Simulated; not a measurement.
Method: DFT PBE, scalar-relativistic, plane waves, PAW. Settings: cutoff 420 eV, Γ-centred meshes spaced at most about 0.3 Å⁻¹, and about 0.25 Å⁻¹ or finer for metals (2π included), Gaussian smearing. No spin polarisation.

Each guess is relaxed in cell and atoms at zero pressure, on a coarse mesh first where it starts far from rest and then on a converged one. The steps can't lower the symmetry of the start, but it can rise. Energies are static (0 K, no zero-point motion).

Two unrelaxed guesses for Hf₃Ta₂F:

Guess 1.

```cif
data_structure
_symmetry_space_group_name_H-M 'R-3m:H'
_symmetry_Int_Tables_number 166
_cell_length_a 5.3736
_cell_length_b 5.3736
_cell_length_c 12.3328
_cell_angle_alpha 90.000
_cell_angle_beta 90.000
_cell_angle_gamma 120.000
_cell_volume 308.40
loop_
_atom_site_label
_atom_site_type_symbol
_atom_site_symmetry_multiplicity
_atom_site_Wyckoff_symbol
_atom_site_fract_x
_atom_site_fract_y
_atom_site_fract_z
_atom_site_occupancy
Hf1 Hf 9 d 0.83333 0.16667 0.16667 1
Ta1 Ta 6 c 0.33333 0.66667 0.29390 1
F1 F 3 a 0.00000 0.00000 0.00000 1
```

Guess 2.

```cif
data_structure
_symmetry_space_group_name_H-M 'P4/mmm'
_symmetry_Int_Tables_number 123
_cell_length_a 3.4082
_cell_length_b 3.4082
_cell_length_c 10.7920
_cell_angle_alpha 90.000
_cell_angle_beta 90.000
_cell_angle_gamma 90.000
_cell_volume 125.36
loop_
_atom_site_label
_atom_site_type_symbol
_atom_site_symmetry_multiplicity
_atom_site_Wyckoff_symbol
_atom_site_fract_x
_atom_site_fract_y
_atom_site_fract_z
_atom_site_occupancy
Hf1 Hf 2 h 0.50000 0.50000 0.17872 1
Hf2 Hf 1 d 0.50000 0.50000 0.50000 1
Ta1 Ta 2 g 0.00000 0.00000 0.33344 1
F1 F 1 a 0.00000 0.00000 0.00000 1
```

Question: Where do they end, and which end is lower?

Answer: Guess 2 ends lower, by 97 meV/atom. Guess 1: R-3m at 17.1 Å³/atom → R-3m at 18.9 Å³/atom; Guess 2: P4/mmm at 20.9 Å³/atom → P4/mmm at 18.9 Å³/atom. Counting Hf or Ta atoms around F (for each partner element, those within 1.25 times its shortest distance or 1.15 times the sum of covalent radii, where it is the nearest in units of that sum or under 1.3; the shortest distance is added where it exceeds 1.18 times the sum of covalent radii), the end of guess 1 has F 6 and the end of guess 2 has F 8 from 2.8 Å. End of guess 1. Conventional cell: a = 6.215 Å, c = 10.174 Å. Hf is surrounded by 2 F at 2.47 Å, 2 Ta at 2.82 Å, 4 Hf at 3.11 Å, 4 Ta at 3.34 Å and 4 Hf at 3.84 Å; Ta has 1 Ta at 2.43 Å, 3 Hf at 2.82 Å, 6 Hf at 3.34 Å, 3 F at 3.62 Å and 3 Ta at 3.71 Å; around F lie 6 Hf at 2.47 Å. End of guess 2. Conventional cell: a = 2.996 Å, c = 12.621 Å. Hf on a site of symmetry 4mm is surrounded by 4 F at 2.84 Å, 4 Ta at 2.99 Å, 4 Hf at 3.00 Å and 1 Hf at 3.79 Å; around Ta lie 8 Hf at 2.99–3.13 Å and 4 Ta at 3.00 Å; F is surrounded by 8 Hf at 2.84 Å and 4 F at 3.00 Å; 1 more site not described.

Ends held by symmetry can be saddle points. Neither end is the lowest form computed: that has space group P-3m1 (No. 164) and lies 49 meV/atom below the better end. These runs have no spin–orbit coupling, which can matter for Hf and Ta. A magnetic state wasn't ruled out in cells without spin, among them P4/mmm, R-3m. Some candidate types were left out of the draw beforehand, so a known form may be missing.
